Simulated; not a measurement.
# Ta5Si3 under strain: 181Ta nuclear quadrupole resonance

Cell: a COD entry, relaxed with PBE at fixed cell and then changed (z compressed by 3 %, ions relaxed).

```yaml
crystal:
  lattice:
    - [-3.25850, 3.25850, 5.75840]
    - [3.25850, -3.25850, 5.75840]
    - [3.25850, 3.25850, -5.75840]
  atoms:
    - { symbol: Ta, position: [0.81454, 0.31454, 0.82855] }
    - { symbol: Ta, position: [0.31454, 0.48598, 0.50000] }
    - { symbol: Ta, position: [0.48598, 0.98598, 0.17145] }
    - { symbol: Ta, position: [0.98598, 0.81454, 0.50000] }
    - { symbol: Ta, position: [0.68546, 0.51402, 0.50000] }
    - { symbol: Ta, position: [0.18546, 0.68546, 0.17145] }
    - { symbol: Ta, position: [0.01402, 0.18546, 0.50000] }
    - { symbol: Ta, position: [0.51402, 0.01402, 0.82855] }
    - { symbol: Ta, position: [0.00000, 0.00000, 0.00000] }
    - { symbol: Ta, position: [0.50000, 0.50000, 0.00000] }
    - { symbol: Si, position: [0.25000, 0.25000, 0.00000] }
    - { symbol: Si, position: [0.75000, 0.75000, 0.00000] }
    - { symbol: Si, position: [0.86986, 0.36986, 0.23971] }
    - { symbol: Si, position: [0.36986, 0.13014, 0.50000] }
    - { symbol: Si, position: [0.13014, 0.63014, 0.76029] }
    - { symbol: Si, position: [0.63014, 0.86986, 0.50000] }
```

Atoms are numbered from 1 in the order listed; like atoms form one site, named after its first atom.

All values are calculated (DFT, PBE, plane waves and PAW, scalar-relativistic, 420 eV cutoff, Γ-centred 8×8×8 k-points, Fermi–Dirac smearing 0.05 eV), not measured.

181Ta: I = 7/2, Q = 3170 mb (year-2017 value). Static lattice, zero field.

Sites with a gradient: Ta1 (atoms 1, 2, 3, 4, 5, 6, …; 5 Si at 2.57–2.69 Å, 6 Ta at 2.79–3.14 Å; also 5 Ta at 3.44–3.46 Å); Ta9 (atoms 9, 10; 6 Si at 2.56–2.88 Å, 8 Ta at 2.99 Å).

**Question.** The simulated spectrum has lines at 44.4, 88.7, 115.0, 133.1, 137.2, 178.3, 252.2 MHz. Sort them into the sets that belong together, and say which site each set most likely comes from.

**Answer.** For I = 7/2 and η = 0 the lines are |C_Q|/14 times 1, 2 and 3; η shifts the lowest up most. At large η the states mix, and weaker lines appear at sums of the main ones; lines under 5 % of the strongest are left out. Ta1: 115.0, 137.2, 178.3, 252.2 MHz (|C_Q| = 885 MHz, η = 0.75). Ta9: 44.4, 88.7, 133.1 MHz (|C_Q| = 621 MHz, η = 0.00).

The sites follow from the calculation. An axis of threefold or higher order runs through Ta9, so V_zz lies along it and η is zero.

With no gap above 0.1 eV, as in a metal, the gradients converge slowly in k; expect changes of a tenth or more on a denser mesh. Without spin–orbit coupling the gradients at and beside Ta can be off by some per cent, at some sites by more. With these PAW files V_zz is typically within 2 to 3 % of all-electron values, but misses above 10 % occur on Ta. At this changed cell the PBE pressure is 11 GPa.

Timing: the run behind this (16 atoms in its input) took 43 s of wall time on 4 threads of Intel Xeon Platinum 8488C (Sapphire Rapids), with a peak memory of 1.7 GiB. Launch command: `dft run input.yaml --threads 4 --pin off --max-ram 8192MiB --backend cpu --events-out ev --progress --plain --runs-dir out`. The host was shared, so the time is rough. The program was a development build.
